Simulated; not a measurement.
## Relaxation path: SiTe$_{2}$ (1T layer)

DFT, LDA, PAW with the program's default frozen-core files, scalar-relativistic; a Γ-centred 15×15×1 k mesh, Fermi–Dirac smearing of 0.05 eV, no spin polarisation. The run relaxes the plane's vectors and the atoms.

Command: `dft run input.yaml --threads 2 --pin off --max-ram 4096MiB --backend cpu --events-out ev --progress --plain --runs-dir out` It took 28 s on 2 threads of Arm Neoverse V2, on a shared host, peak memory 0.57 GiB.

```yaml
crystal:
  lattice:
    - [3.3864, 0.0, 0.0]
    - [-1.6932, 2.9327084274, 0.0]
    - [0.0, 0.0, 22.0]
  atoms:
    - { symbol: Si, position: [0.0, 0.0, 0.5] }
    - { symbol: Te, position: [0.3333333333, 0.6666666667, 0.5679090909] }
    - { symbol: Te, position: [0.6666666667, 0.3333333333, 0.4320909091] }
  periodic: [true, true, false]
kpoints:
  mp_grid: { grid: [15, 15, 1] }
scf:
  occupations: { method: fermi_dirac, width: 0.05 }
hamiltonian:
  xc: lda
  pseudopotentials: { kind: paw }
output:
  forces: true
  stress: true
relax:
  f_tol: 0.01
  max_steps: 60
  cell: {}
```

The program lengthens the vector along the normal, which doesn't repeat.

Each step lists its free energy a cell above the last geometry, the cell vectors (Å), and Cartesian positions (Å) with forces (eV/Å).

The first step:

```
step 1  dF = 1347.86 meV
  cell 3.3864 0.0000 0.0000  -1.6932 2.9327 0.0000  0.0000 0.0000 29.7760
  Si 0.0000 0.0000 11.0000   0.0000 0.0000 0.0000
  Te 0.0000 1.9551 12.4940   0.0000 0.0000 3.1589
  Te 1.6932 0.9776 9.5060   0.0000 0.0000 -3.1589
```

Spin–orbit coupling is left out, which matters for the heavy atoms. The PAW files were made under PBE.

Q: Where does the relaxation end, and by which steps?

A: After 6 geometries, with a shortest distance of 2.682 Å. The further steps:
```
step 2  dF = 273.91 meV
  cell 3.5025 0.0000 0.0000  -1.7513 3.0333 0.0000  0.0000 0.0000 29.7760
  Si 0.0000 0.0000 11.0000   0.0000 0.0000 0.0000
  Te 0.0000 2.0222 12.6940   0.0000 0.0000 0.0070
  Te 1.7513 1.0111 9.3060   0.0000 0.0000 -0.0070
step 3  dF = 16.72 meV
  cell 3.6676 0.0000 0.0000  -1.8338 3.1762 0.0000  0.0000 0.0000 29.7760
  Si 0.0000 0.0000 11.0000   0.0000 0.0000 0.0000
  Te 0.0000 2.1175 12.6006   0.0000 0.0000 0.2270
  Te 1.8338 1.0587 9.3994   0.0000 0.0000 -0.2270
step 4  dF = 1.39 meV
  cell 3.7059 0.0000 0.0000  -1.8530 3.2094 0.0000  0.0000 0.0000 29.7760
  Si 0.0000 0.0000 11.0000   0.0000 0.0000 0.0000
  Te 0.0000 2.1396 12.6018   0.0000 0.0000 0.1081
  Te 1.8530 1.0698 9.3982   0.0000 0.0000 -0.1081
step 5  dF = 0.37 meV
  cell 3.7115 0.0000 0.0000  -1.8558 3.2143 0.0000  0.0000 0.0000 29.7760
  Si 0.0000 0.0000 11.0000   0.0000 0.0000 0.0000
  Te 0.0000 2.1429 12.6166   0.0000 0.0000 -0.0611
  Te 1.8558 1.0714 9.3834   0.0000 0.0000 0.0611
step 6  dF = 0.00 meV
  cell 3.7142 0.0000 0.0000  -1.8571 3.2166 0.0000  0.0000 0.0000 29.7760
  Si 0.0000 0.0000 11.0000   0.0000 0.0000 0.0000
  Te 0.0000 2.1444 12.6101   0.0000 0.0000 -0.0008
  Te 1.8571 1.0722 9.3899   0.0000 0.0000 0.0008
step 7  dF = -4.90 meV  (same geometry on a basis chosen anew; earlier energies don't compare to the last digit)
  cell 3.7142 0.0000 0.0000  -1.8571 3.2166 0.0000  0.0000 0.0000 29.7760
  Si 0.0000 0.0000 11.0000   0.0000 0.0000 0.0000
  Te 0.0000 2.1444 12.6101   0.0000 0.0000 -0.0010
  Te 1.8571 1.0722 9.3899   0.0000 0.0000 0.0010
```
